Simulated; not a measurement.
Theory: DFT PBE, scalar-relativistic, plane waves, PAW. All cells share a 420 eV cutoff and Γ-centred k meshes spaced about 0.3 Å⁻¹ or finer (0.25 for metals, 2π included). Collinear spin where magnetic atoms keep a moment.

All energies are static (0 K, no zero-point motion).

Two relaxed structures of Ni₂TeO₂:

A. (ferromagnetic moments up to 0.4 μB)

Space group I4/mmm (No. 139). a = 3.695 Å, b = 3.695 Å, c = 12.274 Å, α = 90.00°, β = 90.00°, γ = 90.00°
```csv
atom,site,symmetry,x,y,z
Ni,4e,4mm,0.0000,0.0000,0.2073
Te,2a,4/mmm,0.0000,0.0000,0.0000
O,4d,-4m2,0.0000,0.5000,0.2500
```

B. (opposed, unequal moments up to 0.6 μB)

Space group P3m1 (No. 156). a = 3.087 Å, b = 3.087 Å, c = 7.871 Å, α = 90.00°, β = 90.00°, γ = 120.00°
```json
{"atom": "Ni", "site": "1a", "symmetry": "3m.", "x": "0.0000", "y": "0.0000", "z": "0.1036"}
{"atom": "Ni", "site": "1b", "symmetry": "3m.", "x": "0.3333", "y": "0.6667", "z": "0.4113"}
{"atom": "Te", "site": "1a", "symmetry": "3m.", "x": "0.0000", "y": "0.0000", "z": "0.6425"}
{"atom": "O", "site": "1b", "symmetry": "3m.", "x": "0.3333", "y": "0.6667", "z": "0.0008"}
{"atom": "O", "site": "1c", "symmetry": "3m.", "x": "0.6667", "y": "0.3333", "z": "0.2518"}
```

Question: Which form is favoured at zero pressure, and by what margin per atom?

Answer: A is lower, by 121 meV/atom. A has space group I4/mmm (No. 139), 16.8 Å³/atom and no gap on its mesh; B has space group P3m1 (No. 156), 13.0 Å³/atom and no gap. Counting O or Te atoms around Ni (for each partner element, those within 1.25 times its shortest distance or 1.15 times the sum of covalent radii, where it is the nearest in units of that sum or under 1.3; a plus sign parts groups by distance over the sum of covalent radii; a slash parts the counts of unlike sites), A has Ni 5 and B has Ni 3+3/6. Their magnetic states differ too, which can make part of the margin. In A, around Ni lie 4 O at 1.92 Å and 1 Te at 2.54 Å; Te is surrounded by 2 Ni at 2.54 Å; O has 4 Ni at 1.92 Å. In B, Ni on its first site has 3 O at 1.96 Å and 3 O at 2.13 Å; Te has 3 Ni at 2.55 Å; around O on its first site lie 3 Ni at 1.96 Å; 2 more sites not described. Both come from trial cells of a structure search, whose lowest cell (Immm, 13.8 Å³/atom) lies 50 meV/atom below the lower of the two.

Weakly bound directions are ill-defined at this level, which has no dispersion term (P3m1), and this can change margins and order among such cells. Spin–orbit coupling, which can matter for Te, is left out. No Hubbard U is applied to the 3d shell of Ni. The magnetic state reached may not be the lowest. Cells relaxed within their symmetry can be saddle points. Some types were kept out of the candidates beforehand, so the set may lack a known form.

Cost: 3 of the runs behind this (PBE cell relaxation; inputs of 5 atoms) took 1.8 to 3.6 min of wall time each, on one thread of Intel Xeon 6975P-C (Granite Rapids). Launch command: `dft run input.yaml --threads 1 --pin off --max-ram 2560MiB --backend cpu --events-out ev --progress --plain --runs-dir out`. The hosts were shared with other jobs. The program was a development build.
